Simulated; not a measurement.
All numbers below come from DFT PBE, scalar-relativistic, plane waves, PAW. All cells share a 420 eV cutoff and Γ-centred k meshes spaced at most about 0.3 Å⁻¹ (about 0.25 or finer for metals, 2π included). Spin is collinear.

Temperature and zero-point effects are left out.

Compare these two cells of GaPdC₄N₄, each relaxed at this level.

1. (parallel moments up to 0.7 μB) Space group P-43m (No. 215), cubic, a = 6.088 Å. Around Ga lie 4 C at 1.97 Å; Pd is surrounded by 4 N at 2.14 Å; C is surrounded by 1 N at 1.16 Å and 1 Ga at 1.97 Å; N has 1 C at 1.16 Å and 1 Pd at 2.14 Å.

2. (parallel moments up to 0.4 μB) Space group P-43m (No. 215), cubic, a = 5.893 Å. Ga has 4 N at 1.88 Å; Pd has 4 C at 2.04 Å; around C lie 1 N at 1.18 Å and 1 Pd at 2.04 Å; N has 1 C at 1.18 Å and 1 Ga at 1.88 Å.

Question: Which placement of the atoms is lower in energy, and by how much?

Answer: Cell 2 is lower, by 95 meV/atom. The two share one framework of sites and differ in which element sits where. Cell 1 has space group P-43m (No. 215), 22.6 Å³/atom and no gap on its mesh; cell 2 has space group P-43m (No. 215), 20.5 Å³/atom and no gap. The shortest distance is 1.16 Å (C–N) in cell 1 and 1.18 Å (C–N) in cell 2. The denser one is the lower, and pressure would at first widen the difference. Even the lower one lies +0.45 eV/atom against the reference forms of the elements (uncorrected), so neither is stable at this level. Both come from invented guesses.

The magnetic state reached may not be the lowest. Cells relaxed within their symmetry can be saddle points.
